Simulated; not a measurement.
# Hg: energy change per atom against volume scale

Plane-wave DFT, scalar-relativistic PAW made under PBE with cores redone for the functional, no dispersion; the given relaxed cell is scaled uniformly, energy at zero smearing counts from the unscaled cell, pressure at the given Fermi-Dirac smearing is positive in compression. The results are calculated, by an electronic-structure code.

The cell before it is scaled or strained (space group P6/mmm, No. 191):
```
cell vectors (Å)
   8.4072     0.0000     0.0000
  -4.2036     7.2809     0.0000
   0.0000     0.0000     5.1500
atoms (fractions of the cell vectors)
Hg  1.00000  1.00000  0.00000
Hg  0.33333  0.66667  0.50000
Hg  0.66667  0.33333  0.50000
```

Settings of every row: spin polarised no; functional RPBE; wave cutoff 420 eV; smearing width 0.1 eV; k mesh 5x5x7.

Atom starting moment: 0 on all atoms.

Limits: no dispersion: the cell expands far past the measured one; no spin-orbit coupling, which can matter with elements this heavy; the cell comes from a prototype or a list of computed structures and needn't be the stable phase.

| row | volume scale | V (Å³/atom) | energy change per atom (meV) | pressure (GPa) |
| --- | --- | --- | --- | --- |
| 1 | 0.88 | 92.471 | 2.56 | 0.06 |
| 2 | 0.92 | 96.674 | 1.23 | 0.04 |
| 3 | 0.96 | 100.877 | ? | ? |
| 4 | 1.04 | 109.284 | -0.05 | 0 |
| 5 | 1.08 | 113.487 | 0.19 | -0.01 |
| 6 | 1.12 | 117.69 | 0.64 | -0.02 |

Question: what energy change per atom should row 3 give?

Worked fit of energy change per atom. Take u = (V_r/V)^(2/3) − 1 with V_r = 109.28 Å³ an atom, which is twice the finite (Eulerian) strain; such expansions in the strain, on which the Birch-Murnaghan equation of state is built, carry the rest volume and the bulk modulus. The shown rows have u = 0.11778, 0.08514, -2e-05, -0.02487, -0.04823. Least squares give energy change per atom = −0.045 − 3.695 × u + 219.18 × u² meV; a straight line predicts inner rows, each left out in turn, worse (root mean square 0.62 against 0.0094 meV). The rows lie off it by 0.00, 0.00, -0.01, 0.01, 0.00. Its lowest point lies at u = 0.0084, or V = 107.9 Å³ an atom, and the curvature there gives the bulk modulus at fixed shape and fractions, B = (4/9)(1 + u)² E″(u)/V = 0.294 GPa. Letting shape and atoms relax would as a rule lower it, by much in layered, chain or molecular crystals. The withheld row has u = 0.05479, so the fit gives −0.045 − 3.695 × (0.05479) + 219.18 × (0.05479)² = 0.41 meV.

The calculation gave 0.4 meV. The fit lies 0.01 meV (0.38 % of the column's range) above it, one unit of the last digit.

The other values of row 3: pressure 0.02 GPa.

Time and hardware: 7 timed runs behind this (RPBE equation of state; inputs of 3 atoms) needed 3.5 to 6.2 s of wall time each (median 4.2 s), on 2 threads of Arm Neoverse V1. The hosts were shared, and the program was a development build.
